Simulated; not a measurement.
# Settings compared: TiFe2

input.yaml:

```yaml
crystal:
  lattice:
    - [0.162229, 3.039347, 3.033446]
    - [3.13322, 0.116641, 3.079034]
    - [3.15491, 3.106626, 0.094951]
  atoms:
    - { symbol: Fe, position: [0.254561, 0.201514, 0.302571], spin: 2.8 }
    - { symbol: Fe, position: [0.75773, 0.743908, 0.723093], spin: 2.9 }
    - { symbol: Ti, position: [0.510355, 0.516495, 0.504948], spin: -1.2 }
kpoints:
  mp_grid: { grid: [5, 5, 5], shift: [0.5, 0.5, 0.0] }
magnetization:
  spin_polarized: true
scf:
  occupations: { method: fermi_dirac }
hamiltonian:
  pseudopotentials: { kind: paw }
  xc: r2scan
basis:
  ecutwfc: 500
output:
  forces: true
  stress: true
  eigenvalues: true
```

Launch command:

```bash
dft run input.yaml --threads 1 --pin off --max-ram 2560MiB --backend cpu --events-out ev --progress --plain --runs-dir out
```

Origin of the cell: a cell with a point defect, so it need not be a known compound.

The smearing width isn't typed, so it takes its default of 0.1 eV.

Output of this run (shortened):

```
SCF iter   1: F=—  HF=-11472.404226 eV  Δρ=4.59e-2  dr2=9.95e-1  dr2_τ=1.05e-2  dr2_m=3.37e-1  M=4.383 μB ∫|m|=6.941 μB
SCF iter   2: F=—  HF=-11472.301713 eV  Δρ=1.54e-2  dr2=3.46e-1  dr2_τ=4.00e-3  dr2_m=3.04e-2  M=4.124 μB ∫|m|=7.270 μB  defer=5  κ⁻¹=1.0e0(r=1)
SCF iter   3: F=—  HF=-11472.745485 eV  Δρ=9.74e-3  dr2=2.05e-1  dr2_τ=1.34e-3  dr2_m=5.58e-3  M=3.967 μB ∫|m|=7.465 μB  defer=9  κ⁻¹=4.8e-2(r=2)
SCF iter   4: F=—  HF=-11473.307557 eV  Δρ=1.03e-2  dr2=1.14e-1  dr2_τ=1.26e-3  dr2_m=2.37e-2  M=3.749 μB ∫|m|=7.971 μB  defer=9
SCF iter   5: F=—  HF=-11473.330462 eV  Δρ=5.62e-3  dr2=8.83e-2  dr2_τ=3.08e-4  dr2_m=1.12e-3  M=3.730 μB ∫|m|=8.034 μB  defer=3  κ⁻¹=1.0e0(r=1)
[… 11 lines left out …]
SCF iter  17: F=—  HF=-11473.394275 eV  Δρ=1.42e-5  dr2=1.16e-7  dr2_τ=3.25e-9  dr2_m=6.13e-9  M=3.733 μB ∫|m|=7.983 μB  defer=5  κ⁻¹=1.3e-5(r=8)
SCF iter  18: F=—  HF=-11473.394275 eV  Δρ=8.36e-6  dr2=3.66e-8  dr2_τ=5.40e-10  dr2_m=1.79e-9  M=3.733 μB ∫|m|=7.983 μB  defer=5  κ⁻¹=1.7e-5(r=8)
SCF iter  19: F=—  HF=-11473.394276 eV  Δρ=6.63e-6  dr2=2.14e-8  dr2_τ=2.45e-10  dr2_m=7.27e-10  M=3.733 μB ∫|m|=7.983 μB  defer=5  κ⁻¹=9.4e-5(r=8)
SCF iter  20: F=—  HF=-11473.394276 eV  Δρ=4.51e-6  dr2=9.52e-9  dr2_τ=1.56e-10  dr2_m=5.96e-10  M=3.733 μB ∫|m|=7.983 μB  defer=5  κ⁻¹=2.4e-5(r=8)
SCF iter  21: F=-11473.394276 eV  HF=-11473.394276 eV  Δρ=5.70e-6  dr2=2.51e-8  dr2_τ=1.69e-10  dr2_m=2.57e-9  M=3.733 μB ∫|m|=7.983 μB
SCF 1 converged in 21 iterations: F = -11473.394276 eV  dr2 = 2.51e-8
this state was not tested for a lower state beside it, because the mixer in use, unlike msr1, does not test its closes by its own steps (another_mixer; see scf.mixing.algorithm and scf.lower_state_search)
SCF converged after 21 iterations
Magnetization: 3.7329 μB (23.8664 up, 20.1336 down)
Absolute magnetization: 7.9834 μB (∫|ρ↑−ρ↓|, with the PAW one-centre terms)
Spin contamination: 1.5887 ħ² per cell (⟨S²⟩ above its minimum at these occupations)
Per-site moments (μB) at R_I (Å): [(2.827625, 0.979269), (2.934696, 1.040378), (-1.228091, 0.979269)]
Free energy (F): -11473.394276 eV
Harris-Foulkes:  -11473.394276 eV  (|F-HF|=1.07e-8)
Internal energy: -11473.291920 eV  (E = F + TS)
E sigma→0 (E₀):  -11473.343098 eV
Entropy (-TS):   -0.102356 eV (-34.119 meV/atom)
Fermi energy:    10.814371 eV
--- Per-component energies (eV) ---
  E_band       = -916.727524
  E_kinetic    = 964.073591
  E_local      = -6549.877532  (includes V_loc(G=0)·N_el)
  E_nonlocal   = 462.199204
  E_hartree    = 2734.744925
  E_xc         = -313.127230
  E_vxc        = -460.815833  (∫ρ·V_xc dr)
  E_paw        = -3821.512904  (= ΣΔE_a)
  E_vpaw       = -835.404474  (= ΣTr[D̂ρ^β])
  E_aug_tail   = 0.000618  (compensation charges beyond the density's cutoff)
  E_vtau       = 33.608980  (kinetic-family band-sum trace: ∫τ·v_τ [+ j·A + Jᵃ·Aᵃ] dr)
  E_ewald      = -4948.960184
  E_core_change = -0.832407  (= ΣΔE_core)
[… 2 lines left out …]
  Σ components = -11473.394276   (vs F -11473.394276, Δ=0.00e0)
--- Forces (eV/Å), atoms counted from 1 ---
  atom   1  Fe     0.287861    -0.257418     0.779996
  atom   2  Fe     0.446995     0.163019     0.104595
  atom   3  Ti    -0.734866     0.094394    -0.884575
  max |Σ_I F_I| component: 1.70e-5 eV/Å
--- Stress (GPa, compression-positive) ---
       -7.545779      -2.375627       1.335425
       -2.375631      -7.373604       1.229053
        1.335437       1.229007      -8.669324
  P = ⅓ Tr σ = -7.8629 GPa (-78.629 kbar)
```

The same input was run again with these changes:

1. `scf.occupations.method` fermi_dirac → tetrahedron_uncorrected; `hamiltonian.pseudopotentials` { kind: paw } → { kind: nc, accuracy: standard }
2. `accuracy` default → high
3. `hamiltonian.xc` r2scan → lda
4. `scf.mixing.algorithm` default → broyden; `scf.mixing.beta` default → 0.05; `scf.mixing.ndim` default → 4

```json
{"run": "base", "end": "converged", "SCF iterations": "21", "P (GPa)": "-7.86", "max force component (eV/Å)": "0.885", "moment (μB)": "3.73", "ΔE(σ→0) (meV/atom)": "0"}
{"run": "1", "end": "converged", "SCF iterations": "23", "P (GPa)": "-18.64", "max force component (eV/Å)": "1.092", "moment (μB)": "3.88", "ΔE(σ→0) (meV/atom)": "–"}
{"run": "2", "end": "converged", "SCF iterations": "30", "P (GPa)": "-7.86", "max force component (eV/Å)": "0.885", "moment (μB)": "3.73", "ΔE(σ→0) (meV/atom)": "0.00"}
{"run": "3", "end": "converged", "SCF iterations": "15", "P (GPa)": "-21.23", "max force component (eV/Å)": "0.623", "moment (μB)": "3.26", "ΔE(σ→0) (meV/atom)": "–"}
{"run": "4", "end": "converged", "SCF iterations": "48", "P (GPa)": "-7.86", "max force component (eV/Å)": "0.885", "moment (μB)": "3.73", "ΔE(σ→0) (meV/atom)": "0.00"}
```

Energies are compared only where functional, datasets, charge and starting cell are the same.

Caveats of the base run: one start, so the magnetic state may not be the lowest; the k mesh is coarse if the cell is a metal.

Run 1: the cutoff lies below the datasets' advice; the norm-conserving files were made for PBE, not for this functional.

Time of the base run: 92 s of wall time on 1 CPU thread(s) of a shared host, from the program's own first density.
